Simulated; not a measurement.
**Forms of B3F2: one energy to predict**

Computed with DFT PBE, scalar-relativistic, plane waves, PAW. All cells share a 420 eV cutoff and Γ-centred k meshes spaced at most about 0.3 Å⁻¹ (about 0.25 or finer for metals, 2π included). No spin polarisation.

All energies are static (0 K, no zero-point motion). Rows are sorted by volume; energies count from the lowest form computed. Coordination counts F atoms around B (those within 1.25 times the shortest such distance or 1.15 times the sum of covalent radii; a plus sign parts nearer from farther groups; the shortest distance is added where it is long for a bond; a slash parts the counts of unlike sites). The table shows 6 of 10 forms computed.

| row | form | source | atoms | coordination | V (Å³/atom) | gap on mesh (eV) | ΔE (meV/atom) |
| --- | --- | --- | --- | --- | --- | --- | --- |
| 1 | Pm | invented | 10 | B 1 | 8.4 | 1.46 | 0 |
| 2 | P4mm | invented | 5 | B 1/4 from 2.5 Å | 10.4 | 0 | 150 |
| 3 | P4mm | invented | 5 | B 1/2 from 2.0 Å | 10.8 | 0 | 286 |
| 4 | P1 | invented | 5 | B 1/8 from 3.8 Å | 12.1 | 0 | 429 |
| 5 | P-3m1 | invented | 5 | B 1/6+6 from 4.0 Å | 12.5 | 0 | ? |
| 6 | P6_3/mmc | invented | 10 | B 1/6+6 from 4.0 Å | 12.5 | 0 | 460 |

The cell of row 5:

```xyz
5
Lattice="2.5595 0.0000 0.0000 -1.2797 2.2166 0.0000 0.0000 0.0000 11.0009" Properties=species:S:1:pos:R:3 pbc="T T T"
B     0.0000    0.0000    0.0000
B     0.0000    1.4777    5.0057
B     1.2797    0.7389    5.9952
F     0.0000    1.4777    3.6808
F     1.2797    0.7389    7.3200
```

Problem. Estimate the missing energy, and say where the row ranks.

Solution. 0.46 eV/atom, which puts it level, within the accuracy, with row 6, the highest in the table. Counting F atoms around B, row 5 has B 1/6+6 from 4.0 Å and the lowest form (row 1) has B 1. Row 5 and the lowest form (row 1) both hold B–B nets.

An observed structure of this formula, if there is one, may be missing.

For metals, differences of a few meV/atom aren't resolved. No dispersion correction is applied, so the spacing and binding between layers, chains or molecules are poorly described (P4mm at 10.4 Å³/atom, P4mm at 10.8 Å³/atom, P1, P6_3/mmc, P-3m1), and this can change margins and order among such cells. Kohn–Sham gaps at this level usually fall short of measured ones. In P4mm at 10.4 Å³/atom, P4mm at 10.8 Å³/atom, P1, P-3m1 an odd number of electrons in the primitive cell allows no gap without spin; a larger cell or a magnetic state could open one. Cells relaxed within their symmetry can be saddle points. Some types were kept out of the candidates beforehand, so the set may lack a known form.
